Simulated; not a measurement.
All numbers below come from DFT PBE, scalar-relativistic, plane waves, PAW. All cells share a 420 eV cutoff and Γ-centred k meshes spaced at most about 0.3 Å⁻¹ (2π included). No spin polarisation.

These are static total energies at zero pressure.

Compare these two cells of LaTlCl4, each relaxed at this level.

A.

```yaml
crystal:
  lattice:
    - [6.58794, 0.00000, 0.00000]
    - [0.00000, 4.43778, 0.00000]
    - [-0.01949, 0.00000, 8.29330]
  atoms:
    - { symbol: La, position: [0.00000, 0.50000, 0.50000] }
    - { symbol: Tl, position: [0.00000, 0.00000, 0.00000] }
    - { symbol: Cl, position: [0.22111, 0.00000, 0.37122] }
    - { symbol: Cl, position: [0.21542, 0.50000, 0.78313] }
    - { symbol: Cl, position: [0.78458, 0.50000, 0.21687] }
    - { symbol: Cl, position: [0.77889, 0.00000, 0.62878] }
```

B.

```yaml
crystal:
  lattice:
    - [4.90072, 0.00000, 0.00000]
    - [0.00000, 4.90072, 0.00000]
    - [0.00000, 0.00000, 7.70486]
  atoms:
    - { symbol: La, position: [0.00000, 0.00000, 0.00000] }
    - { symbol: Tl, position: [0.50000, 0.50000, 0.50000] }
    - { symbol: Cl, position: [0.50000, 0.00000, 0.78582] }
    - { symbol: Cl, position: [0.00000, 0.50000, 0.21418] }
    - { symbol: Cl, position: [0.50000, 0.00000, 0.21418] }
    - { symbol: Cl, position: [0.00000, 0.50000, 0.78582] }
```

Task: Which form is favoured at zero pressure, and by what margin per atom?

Result: B is lower, by 26 meV/atom. A has La and Tl ordered on cadmium iodide sites, space group P2/m (No. 10), 40.4 Å³/atom and a gap of 3.65 eV on its mesh; B has La and Tl ordered on fluorite sites, space group P4/mmm (No. 123), 30.8 Å³/atom and a gap of 3.18 eV. Counting Cl atoms around La and Tl (those within 1.25 times the shortest such distance or 1.15 times the sum of covalent radii; the shortest distance is added where it is long for a bond), A has La 6, Tl 6 from 3.2 Å and B has La 8, Tl 8 from 3.3 Å. In A, La is surrounded by 6 Cl at 2.74–2.86 Å; Tl has 4 Cl at 3.19 Å and 2 Cl at 3.40 Å; around Cl on its first site lie 2 La at 2.86 Å and 1 Tl at 3.40 Å; 1 more site not described. In B, La is surrounded by 8 Cl at 2.95 Å; Tl has 8 Cl at 3.29 Å; Cl has 2 La at 2.95 Å, 2 Tl at 3.29 Å and 5 Cl at 3.30–3.47 Å. Both come from invented guesses. The lowest form computed isn't among them: it has space group R-3m (No. 166), 31.8 Å³/atom and lies 5 meV/atom below the best shown.

No dispersion correction is applied, so the spacing and binding between layers, chains or molecules are poorly described (P2/m), and this can change margins and order among such cells. These runs have no spin–orbit coupling, which can matter for Tl. Kohn–Sham gaps at this level usually fall short of measured ones. The missing spin–orbit coupling can work the other way here. Cells relaxed within their symmetry can be saddle points. Some candidate types were left out of the draw beforehand, so a known form may be missing.
